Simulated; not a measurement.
A band-structure calculation of Al3BP4 as one 8-atom ordering (I-42m) on the zincblende lattice with the program, at the level PBE. The geometry is the r2SCAN minimum.

```yaml
crystal:
  lattice:
    - [-2.6298954552, 2.6298954552, 5.2200621692]
    - [2.6298954552, -2.6298954552, 5.2200621692]
    - [2.6298954552, 2.6298954552, -5.2200621692]
  atoms:
    - { symbol: B, position: [0.0, 0.0, 0.0] }
    - { symbol: P, position: [0.3338996754, 0.3338996754, 0.4392291497] }
    - { symbol: Al, position: [0.75, 0.25, 0.5] }
    - { symbol: P, position: [0.1053294743, 0.6661003246, 0.0] }
    - { symbol: Al, position: [0.5, 0.5, 0.0] }
    - { symbol: P, position: [0.8946705257, 0.8946705257, 0.5607708503] }
    - { symbol: Al, position: [0.25, 0.75, 0.5] }
    - { symbol: P, position: [0.6661003246, 0.1053294743, 0.0] }
kpoints:
  mp_grid: { grid: [8, 8, 8] }
  band_path:
    path:
      - [[0.0, 0.0, 0.0], [1.901448348092e-18, -1.901448348092e-18, 0.5], [0.25, 0.25, 0.25], [-1.719716824563e-17, 0.5, 1.719716824563e-17], [0.0, 0.0, 0.0], [0.5, 0.5, -0.5], [0.3134549676608, 0.6865450323392, -0.3134549676608]]
      - [[-0.3134549676608, 0.3134549676608, 0.3134549676608], [0.0, 0.0, 0.0]]
      - [[1.901448348092e-18, -1.901448348092e-18, 0.5], [-0.1269099353216, 0.1269099353216, 0.5]]
      - [[0.5, 0.5, -0.1269099353216], [0.5, 0.5, -0.5]]
    npoints: 10
hamiltonian:
  xc: pbe
scf:
  occupations: { method: fermi_dirac, width: 0.02 }
  n_extra_bands: 6
output:
  forces: true
  stress: true
  eigenvalues: true
  write_density: true
  write_potential: true
  elf: true
  volumetric_format: npy
```

Some lines of the output have been replaced by numbered gaps.
```
scf.n_extra_bands = 6 over 16 filled bands (N_el = 32.0): the run solves 22 bands
Pseudopotential: B, paw, valence charge 3, recommended cutoff 420 eV (normal)
Pseudopotential: P, paw, valence charge 5, recommended cutoff 420 eV (normal)
Pseudopotential: Al, paw, valence charge 3, recommended cutoff 420 eV (normal)
Functional definition: PBE
Crystal: 8 atoms, lattice volume = 144.415 Å³
[1]
Symmetry: 8 space group operations
Space group: I-42m (ITA 121)
k-points: 59 of 512 (time reversal used)
Free energy (F): -4794.856375 eV
[2]
--- Forces (eV/Å), atoms counted from 1 ---
[3]
--- Stress (GPa, compression-positive) ---
[4]
--- Band table (eV; the first three rows and the last of 59) ---
[5]
```

The rows of the band table are 0: (0, 0, 0) = Γ, 1: (0, 0, 1/8), 2: (0, 0, 1/4), 58: (-1/2, -1/2, -1/2) = M.

Task: Fill in the blanks. They hold the stress, the forces, the Fermi energy and the band table, cutoff and plane waves at Γ.

Result:
```
[1]
Basis set: ecut = 420 eV, 2833 PW (Γ)
[2]
Fermi energy:    6.580976 eV
[3]
  atom   1  B       0.00000      0.00000      0.00000
  atom   2  P     -0.07328    -0.07328    -0.07600
  atom   3  Al      0.00000      0.00000      0.00000
  atom   4  P       0.07328    -0.07328      0.07600
  atom   5  Al      0.00000      0.00000      0.00000
  atom   6  P       0.07328      0.07328    -0.07600
  atom   7  Al      0.00000      0.00000      0.00000
  atom   8  P     -0.07328      0.07328      0.07600
[4]
        1.240008       0.000000       0.000000
        0.000000       1.240008       0.000000
        0.000000       0.000000       1.213434
  P = ⅓ Tr σ = 1.2312 GPa (12.312 kbar)
[5]
  k-point 0: bands = […, 2.2952, 3.6793, 3.6793, 5.8894, 6.0098, 6.0098, 7.1346, 7.8827, 9.6325, 9.6325, …]
  k-point 1: bands = […, 2.8315, 3.4949, 3.8919, 5.1526, 5.5481, 5.9648, 7.4913, 8.6703, 9.4992, 9.7204, …]
  k-point 2: bands = […, 3.4523, 3.5439, 4.1629, 4.4608, 4.7015, 5.7993, 7.9629, 9.3811, 9.7004, 9.9532, …]
  k-point 58: bands = […, 3.4798, 3.7810, 4.3020, 4.3020, 4.7900, 4.7900, 7.5167, 7.5167, 7.8585, 8.2726, …]
```
The trailing digits, and the zero of the energies, depend on the potentials and thresholds.

With PBE the gap is 1.12 eV and direct, at Γ. Edges are sought over the mesh and the listed points. With the atoms held, the mean pressure is +1.23 GPa (compression positive). The largest force is 0.13 eV/Å.

Command: `dft run input.yaml --threads 4 --pin off --max-ram 6451MiB --backend cpu --events-out ev --progress --plain --runs-dir out`. Wall time 16 s on 4 threads of Intel(R) Xeon(R) Processor @ 2.50GHz (Skylake/Cascade Lake) (shared host); peak host memory 0.58 GiB.

The cell comes from a prototype generator: it can be a known phase or a hypothetical one. Spin polarisation is off.
